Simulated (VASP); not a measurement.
# Be (I4/mmm) in VASP: electric field gradients with PBE

Aim: the electric field gradients of Be with PBE.

Everything below comes from runs of VASP 6.6.1. Logs are shortened: lines on timing, memory, paths and dates and some standing lists are left out, and cuts for length are marked.

## Step 1: The cell of the first run

The structure is tetragonal, space group I4/mmm (No. 139). Conventional cell: a = 2.190 Å, b = 2.190 Å, c = 3.284 Å, α = 90.00°, β = 90.00°, γ = 90.00°. Around Be (site symmetry 4/mmm) lie 12 Be at 2.19 to 2.26 Å.

This isn't the form of Be at room conditions, which is hcp.

## Step 2: Electric field gradients, PBE (z stretched by +4 % at fixed volume, crystal datasets)

Contents of INCAR:

```
SYSTEM = Be
PREC = Accurate
ENCUT = 520
EDIFF = 1E-8
ISMEAR = -1
SIGMA = 0.08
LREAL = .FALSE.
LASPH = .TRUE.
NELM = 80
ALGO = Fast
ISIF = 2
LWAVE = .FALSE.
LCHARG = .FALSE.
GGA = PE
LEFG = .TRUE.
NBANDS = 7
```

Contents of KPOINTS:

```
regular mesh
0
G
  20 20 20
  0 0 0
```

Contents of POSCAR:

```
Be
1.0
    0.0000000000      1.5482849045      1.6421048677
    1.5482849045      0.0000000000      1.6421048677
    1.5482849045      1.5482849045      0.0000000000
Be
1
Direct
    0.0000000000      0.0000000000      0.0000000000
```

Potentials or basis: VASP PAW PBE potentials, release 64 (Be).

Run with:

```
$ cat potpaw_PBE.64/Be/POTCAR > POTCAR
$ mpirun -np 1 vasp_std > vasp.out
```

OUTCAR:

```text
SYSTEM = Be
   PREC = Accurate
   ENCUT = 520
   EDIFF = 1E-8
   ISMEAR = -1
   LREAL = .FALSE.
   LASPH = .TRUE.
   NELM = 80
   ISIF = 2
   GGA = PE

 ion  position               nearest neighbor table
   1  0.000  0.000  0.000-

  LATTYP: Found a body centered tetragonal cell.
 ALAT       =     2.1896055104
 C/A-ratio  =     1.4999093306

  Lattice vectors:

 A1 = (  -1.5482849045,   0.0000000000,   1.6421048677)
 A2 = (   1.5482849045,   0.0000000000,   1.6421048677)
 A3 = (   0.0000000000,   1.5482849045,  -1.6421048677)

Analysis of symmetry for initial positions (statically):
=====================================================================
 Subroutine PRICEL returns:
 Original cell was already a primitive cell.

 Routine SETGRP: Setting up the symmetry group for a
 body centered tetragonal supercell.

 Subroutine GETGRP returns: Found 16 space group operations
 (whereof 16 operations were pure point group operations)
 out of a pool of 16 trial point group operations.

The static configuration has the point symmetry D_4h.

Analysis of symmetry for dynamics (positions and initial velocities):
=====================================================================
 Subroutine PRICEL returns:
 Original cell was already a primitive cell.

 Routine SETGRP: Setting up the symmetry group for a
 body centered tetragonal supercell.

 Subroutine GETGRP returns: Found 16 space group operations
 (whereof 16 operations were pure point group operations)
 out of a pool of 16 trial point group operations.

The dynamic configuration has the point symmetry D_4h.

 Subroutine INISYM returns: Found 16 space group operations
 (whereof 16 operations are pure point group operations),
 and found     1 'primitive' translations

----------------------------------------------------------------------------------------

                                     Primitive cell

  volume of cell :       7.8729

  direct lattice vectors                    reciprocal lattice vectors
     0.000000000  1.548284905  1.642104868    -0.322937980  0.322937980  0.304487253
     1.548284905  0.000000000  1.642104868     0.322937980 -0.322937980  0.304487253
     1.548284905  1.548284905  0.000000000     0.322937980  0.322937980 -0.304487253

  length of vectors
     2.256921474  2.256921474  2.189605510     0.548899231  0.548899231  0.548899231

  position of ions in fractional coordinates (direct lattice)
     0.000000000  0.000000000  0.000000000

  ion indices of the primitive-cell ions
   primitive index   ion index
                 1           1

----------------------------------------------------------------------------------------

 KPOINTS: regular mesh

Automatic generation of k-mesh.
 Grid dimensions read from file:
 generate k-points for:   20   20   20

 Generating k-lattice:

  Cartesian coordinates                     Fractional coordinates (reciprocal lattice)
    -0.016146899  0.016146899  0.015224363     0.050000000  0.000000000  0.000000000
     0.016146899 -0.016146899  0.015224363     0.000000000  0.050000000  0.000000000
     0.016146899  0.016146899 -0.015224363     0.000000000  0.000000000  0.050000000

  Length of vectors
     0.027444962  0.027444962  0.027444962

  Shift w.r.t. Gamma in fractional coordinates (k-lattice)
     0.000000000  0.000000000  0.000000000

 Subroutine IBZKPT returns following result:
 ===========================================

 Found    641 irreducible k-points:

 Following reciprocal coordinates:
            Coordinates               Weight
  0.000000  0.000000  0.000000      1.000000
  0.050000  0.000000  0.000000      8.000000
  0.100000  0.000000  0.000000      8.000000
  0.150000  0.000000  0.000000      8.000000
  0.200000  0.000000  0.000000      8.000000
  0.250000  0.000000  0.000000      8.000000
[... 16 lines left out ...]
 -0.400000  0.050000  0.000000      8.000000
 -0.350000  0.050000  0.000000      8.000000
 [... further k-points ...]
   k-points           NKPTS =    641   k-points in BZ     NKDIM =    641   number of bands    NBANDS=      7
   number of dos      NEDOS =    301   number of ions     NIONS =      1
   total plane-waves  NPLWV =   5184
   dimension x,y,z NGX =    18 NGY =   18 NGZ =   16
   dimension x,y,z NGXF=    36 NGYF=   36 NGZF=   32
   ions per type =               1
   NGX,Y,Z   is equivalent  to a cutoff of  13.26, 13.26, 12.15 a.u.
   NGXF,Y,Z  is equivalent  to a cutoff of  26.52, 26.52, 24.30 a.u.
 SYSTEM =  Be
   PREC   = accura    normal or accurate (medium, high low for compatibility)
   ISTART =      0    job   : 0-new  1-cont  2-samecut
   ICHARG =      2    charge: 1-file 2-atom 10-const
   ISPIN  =      1    spin polarized calculation?
   LNONCOLLINEAR =      F non collinear calculations
   LSORBIT =      F    spin-orbit coupling
   LASPH  =      T    aspherical Exc in radial PAW
   ENCUT  =  520.0 eV  38.22 Ry    6.18 a.u.   4.20  4.20  4.07*2*pi/ulx,y,z
   NELM   =     80;   NELMIN=  2; NELMDL= -5     # of ELM steps
   EDIFF  = 0.1E-07   stopping-criterion for ELM
   LREAL  =      F    real-space projection
   EDIFFG = 0.1E-06   stopping-criterion for IOM
   NSW    =      0    number of steps for IOM
   IBRION =     -1    ionic relax: 0-MD 1-quasi-New 2-CG
   NFREE  =      0    steps in history (QN), initial steepest desc. (CG)
   ISIF   =      2    stress and relaxation
   ISYM   =      2    0-nonsym 1-usesym 2-fastsym
   POTIM  = 0.5000    time-step for ionic-motion
   TEBEG  =    0.0;   TEEND  =   0.0 temperature during run
   PSTRESS=    0.0 pullay stress
   NELECT =       2.0000    total number of electrons
   NUPDOWN=      -1.0000    fix difference up-down
   EMIN   =  10.00;   EMAX   =-10.00  energy-range for DOS
   EFERMI =   0.00;   METHOD = LEGACY
   ISMEAR =    -1;   SIGMA  =   0.08  broadening in eV -4-tet -1-fermi 0-gaus
   EFERMI_NEDOS =   21; number of points for ismear=-14 and -15
   IALGO  =     68    algorithm
   IMIX   =      4    mixing-type and parameters
     AMIX     =   0.40;   BMIX     =  1.00
     AMIX_MAG =   1.60;   BMIX_MAG =  1.00
  volume/ion in A,a.u.               =       7.87        53.13
  Fermi-wavevector in a.u.,A,eV,Ry     =   1.036829  1.959323 14.626468  1.075015
  Thomas-Fermi vector in A             =   2.171239
   LORBIT       =      0    0 simple, 1 ext, 2 COOP (PROOUT), +10 PAW based schemes
   GGA     = PE    functional components
   LHFCALC =     F    Hartree Fock is set to
   AEXX    =    0.0000 exact exchange contribution
   IVDW    =     0    specifies the selected vdW correction
   LEPSILON=     F    determine dielectric tensor
   LRPA    =     F    only Hartree local field effects (RPA)
 non-spin polarized calculation
 RMM-DIIS sequential band-by-band and
  energy-cutoff  :      520.00
  volume of cell :        7.87
 maximum number of plane-waves:       226
 NGX is ok and might be reduce to    18
   NGX =  9   NGY =  9   NGZ =  9

 number of electron       2.0000000 magnetization

 Free energy of the ion-electron system (eV)
  ---------------------------------------------------
  ext. energy  EPLUGINS =         0.00000000
  ---------------------------------------------------
  free energy    TOTEN  =        -3.67848168 eV

  energy without entropy =       -3.67600866  energy(sigma->0) =       -3.67724517

 E-fermi :   7.6037     XC(G=0): -10.6241

 val. band max:        7.5893624202   @ k =   0.5000   0.0000   0.0000
 cond. band min:       7.6212416544   @ k =  -0.3000   0.1500   0.4500
 fundamental gap:      0.0318792342
 Fermi energy:         7.6036991406

 k-point     1 :       0.0000    0.0000    0.0000
  band No.  band energies     occupation
      1      -4.3182      2.00000
      2      26.9960      0.00000
      3      27.0024      0.00000
      4      27.0024      0.00000
      5      36.3737      0.00000
      6      36.9328      0.00000
      7      36.9328      0.00000

 k-point     2 :       0.0500    0.0000    0.0000
  band No.  band energies     occupation
      1      -4.2351      2.00000
      2      26.3359      0.00000
      3      26.8152      0.00000
      4      26.8952      0.00000
      5      35.6886      0.00000
      6      36.8305      0.00000
      7      37.1941      0.00000
[... 201 lines left out ...]
 k-point    23 :      -0.4000    0.0500    0.0000
  band No.  band energies     occupation
      1       1.2813      2.00000
      2       9.2002      0.00000
      3      22.3490      0.00000
      4      25.1873      0.00000
      5      32.7712      0.00000
      6      35.4221      0.00000
      7      37.3083      0.00000

 k-point    24 :      -0.3500    0.0500    0.0000
  band No.  band energies     occupation
      1       0.1740      2.00000
      2      11.1118      0.00000
      3      22.4162      0.00000
      4      25.5278      0.00000
      5      33.6008      0.00000
      6      35.8712      0.00000
      7      37.7073      0.00000

 [... further k-points ...]

------------------------ aborting loop because EDIFF is reached ----------------------------------------

  FORCE on cell =-STRESS in cart. coord.  units (eV):
  Direction    XX          YY          ZZ          XY          YZ          ZX
  --------------------------------------------------------------------------------------
  -------------------------------------------------------------------------------------
  Total        0.1897952      0.1897952     -0.3235227      0.0000000      0.0000000      0.0000000
  in kB       38.6245212     38.6245212    -65.8389219      0.0000000      0.0000000      0.0000000
  external PRESSURE =       3.8033735 kB  Pullay stress =       0.0000000 kB

 VOLUME and BASIS-vectors are now :
 -----------------------------------------------------------------------------
  energy-cutoff  :      520.00
  volume of cell :        7.87
      direct lattice vectors                 reciprocal lattice vectors
     0.000000000  1.548284905  1.642104868    -0.322937980  0.322937980  0.304487253
     1.548284905  0.000000000  1.642104868     0.322937980 -0.322937980  0.304487253
     1.548284905  1.548284905  0.000000000     0.322937980  0.322937980 -0.304487253

 POSITION                                       TOTAL-FORCE (eV/Angst)
 -----------------------------------------------------------------------------------
      0.00000      0.00000      0.00000         0.000000     -0.000000      0.000000
 -----------------------------------------------------------------------------------
    total drift:                                0.000000     -0.000000     -0.000000

  FREE ENERGIE OF THE ION-ELECTRON SYSTEM (eV)
  ---------------------------------------------------
  free  energy   TOTEN  =        -3.6784816755 eV

  energy  without entropy=       -3.6760086566  energy(sigma->0) =       -3.67724517

 Electric field gradients (V/A^2)
---------------------------------------------------------------------
 ion       V_xx      V_yy      V_zz      V_xy      V_xz      V_yz
---------------------------------------------------------------------
   1      -0.047    -0.047     0.095    -0.000     0.000     0.000
---------------------------------------------------------------------

 Electric field gradients after diagonalization (V/A^2)
 (convention: |V_zz| > |V_xx| > |V_yy|)
----------------------------------------------------------------------
 ion       V_xx      V_yy      V_zz     asymmetry (V_yy - V_xx)/ V_zz
----------------------------------------------------------------------
   1      -0.047    -0.047     0.095       0.000
----------------------------------------------------------------------

           NMR quadrupolar parameters

 Cq : quadrupolar parameter    Cq=e*Q*V_zz/h
 eta: asymmetry parameters     (V_yy - V_xx)/ V_zz
 Q  : nuclear electric quadrupole moment in mb (millibarn)
----------------------------------------------------------------------
 ion       Cq(MHz)       eta       Q (mb)
----------------------------------------------------------------------
   1       0.000       0.000       1.000
----------------------------------------------------------------------
```

Wall time 38 s (1 thread of AMD EPYC 7R43 (Zen 3), shared host); peak memory 0.1 GiB.

Results:

| Property | Result |
| --- | --- |
| Free energy | -3.6785 eV |
| Pressure | 0.4 GPa |
| Band gap on the k mesh | none (metal or under the smearing width) |

Stress tensor (GPa, compression positive):
```
 3.86  0.00  0.00
 0.00  3.86  0.00
 0.00  0.00 -6.58
```

Electric field gradients, principal values (V/Å²):
| atom | Vxx | Vyy | Vzz |
| --- | --- | --- | --- |
| 1 Be | -0.047 | -0.047 | 0.095 |
